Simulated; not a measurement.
Structure optimisation: iron, A15

Method: DFT, BLYP, plane waves (420 eV) with PAW, scalar-relativistic. The PAW files were generated under PBE, with cores re-solved for the functional.

k-point mesh 6×6×6, Fermi-Dirac smearing 0.1 eV, no spin polarisation. Cell and atoms relax.

Starting structure:

```cif
data_structure
_symmetry_space_group_name_H-M 'P 1'
_symmetry_Int_Tables_number 1
_cell_length_a 4.5503
_cell_length_b 4.5503
_cell_length_c 4.5503
_cell_angle_alpha 90.000
_cell_angle_beta 90.000
_cell_angle_gamma 90.000
_cell_volume 94.21
loop_
_atom_site_label
_atom_site_type_symbol
_atom_site_fract_x
_atom_site_fract_y
_atom_site_fract_z
_atom_site_occupancy
Fe1 Fe 0.00000 0.00000 0.00000 1
Fe2 Fe 0.50000 0.50000 0.50000 1
Fe3 Fe 0.25000 0.00000 0.50000 1
Fe4 Fe 0.75000 0.00000 0.50000 1
Fe5 Fe 0.50000 0.25000 0.00000 1
Fe6 Fe 0.50000 0.75000 0.00000 1
Fe7 Fe 0.00000 0.50000 0.25000 1
Fe8 Fe 0.00000 0.50000 0.75000 1
```

Q: The pressure at the start is -15.1 GPa. By how much does the volume change?

A: From 11.78 to 10.92 Å³ per atom, -7.2 %. The final cell has a = 4.438 Å.

Q: How much energy does the relaxation gain?

A: 43.1 meV per atom.

Spin polarisation is off here; a magnetic state may lie lower.

Timing: the BLYP relaxation behind this (8 atoms in its input) took 16 s on 4 threads of Arm Neoverse V1, with a peak memory of 0.53 GiB. Launch command: `dft run input.yaml --threads 4 --pin off --max-ram 8192MiB --backend cpu --events-out ev --progress --plain --runs-dir out`. The host was shared, so the time is rough. The program was a development build.
